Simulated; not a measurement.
Base run

Input (lattice in Å, positions in fractions of it)
```yaml
crystal:
  lattice:
    - [-0.02448, -6.74345, -0.0523]
    - [-6.107229, -3.394058, -0.060043]
    - [-0.647601, -3.423983, -6.391556]
  atoms:
    - { symbol: W, position: [0.999598, 0.04764, 0.770184] }
    - { symbol: W, position: [0.416527, 0.038812, 0.759657] }
    - { symbol: Br, position: [0.938609, 0.792383, 0.086399] }
    - { symbol: Br, position: [0.96312, 0.312704, 0.478461] }
    - { symbol: Br, position: [0.478242, 0.305955, 0.475067] }
    - { symbol: Br, position: [0.420913, 0.790952, 0.06953] }
    - { symbol: Br, position: [0.003077, 0.280013, 0.956121] }
    - { symbol: Br, position: [0.415629, 0.784811, 0.593648] }
    - { symbol: Br, position: [0.880102, 0.832268, 0.61947] }
    - { symbol: Br, position: [0.522279, 0.251525, 0.918819] }
kpoints:
  mp_grid: { grid: [2, 2, 2] }
hamiltonian:
  xc: r2scan
  pseudopotentials:
    kind: all_electron
    nuclear_model: point
    lapw: { basis_error: "0.25 meV" }
scf:
  occupations: { method: fermi_dirac, width: 0.15 }
  convergence: { dr2_threshold: "1e-9 eV" }
  max_iter: 300
output:
  forces: true
  stress: true
```

All numbers below come from a development build, r²SCAN, all-electron LAPW, point nucleus.

It gives a pressure of 7.58 GPa and an rms force of 1.391 eV/Å.

**Question.** What changes with a first-order correction from the scalar-relativistic equation to Dirac's equation for the inner shells Br 3p, W 4p, W 4d and those below them?

**Answer.** The pressure rises by 0.02 GPa, the forces move by 3.1 meV/Å (rms).

The k-mesh is coarse, so these values belong to this mesh and can lie far from the converged ones.
